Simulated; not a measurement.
# Sn₂S₃ at a changed volume: 33S NMR of the central transition

Cell: a COD entry, relaxed with PBE at fixed cell and then changed (volume scaled by 0.96, ions relaxed).

Space group Pnma (No. 62); a = 8.7442, b = 3.6964, c = 13.8305 Å.

| site | Wyckoff | site symmetry | x | y | z |
| --- | --- | --- | --- | --- | --- |
| Sn1 | 4c | .m. | 0.1681 | 0.2500 | 0.9461 |
| Sn5 | 4c | .m. | 0.4979 | 0.7500 | 0.8283 |
| S9 | 4c | .m. | 0.2915 | 0.2500 | 0.7824 |
| S13 | 4c | .m. | 0.9794 | 0.7500 | 0.8905 |
| S17 | 4c | .m. | 0.3455 | 0.7500 | 0.0067 |

One atom of each set is listed.

Method: Kohn–Sham DFT, PBE, plane waves and PAW, scalar-relativistic, 420 eV cutoff, Γ-centred 4×9×3 k-points, Fermi–Dirac smearing 0.02 eV.

33S has I = 3/2 and Q = -69.40 mb (Pyykkö 2018); at 11.7 T its Larmor frequency is ν₀ = 38.3 MHz. Only the quadrupole interaction is simulated: positions count from each site's isotropic chemical shift, and shift anisotropy, dipolar and J coupling are left out.

Question: Give C_Q, η, the quadrupolar product P_Q = |C_Q|(1 + η²/3)^½, the second-order isotropic shift and the breadth of the pattern (static powder) for each S site.

Answer: 

```tsv
site	first shell	C_Q (MHz)	η	P_Q (MHz)	δ_QIS (ppm)	breadth (kHz)
S9	3 Sn at 2.51–2.66 Å	-8.42	0.21	8.49	-1229	287
S13	4 Sn at 2.59–3.03 Å	5.22	0.21	5.26	-473	111
S17	3 Sn at 2.55–2.80 Å; also 2 Sn at 3.24 Å	9.72	0.79	10.7	-1941	551
```

δ_QIS = −(ν_Q²/30ν₀²)[I(I+1) − 3/4](1 + η²/3) × 10⁶ ppm with ν_Q = 3|C_Q|/[2I(2I−1)]; it falls as 1/B₀² in ppm, and the breadth as 1/B₀ in kHz.

Without spin–orbit coupling (the program notes it for Sn) the gradients can shift by some per cent, and by up to a factor of two, as the program warns. With a gap of 0.4 eV on this mesh, the gradients can still move by some per cent as the k-mesh gets denser.

The run behind this (20 atoms in its input) took 2.4 min on 4 threads of Arm Neoverse V1, with a peak memory of 2.1 GiB. Command: `dft run input.yaml --threads 4 --pin off --max-ram 8192MiB --backend cpu --events-out ev --progress --plain --runs-dir out`. The host was shared with other jobs. The program was a development build.
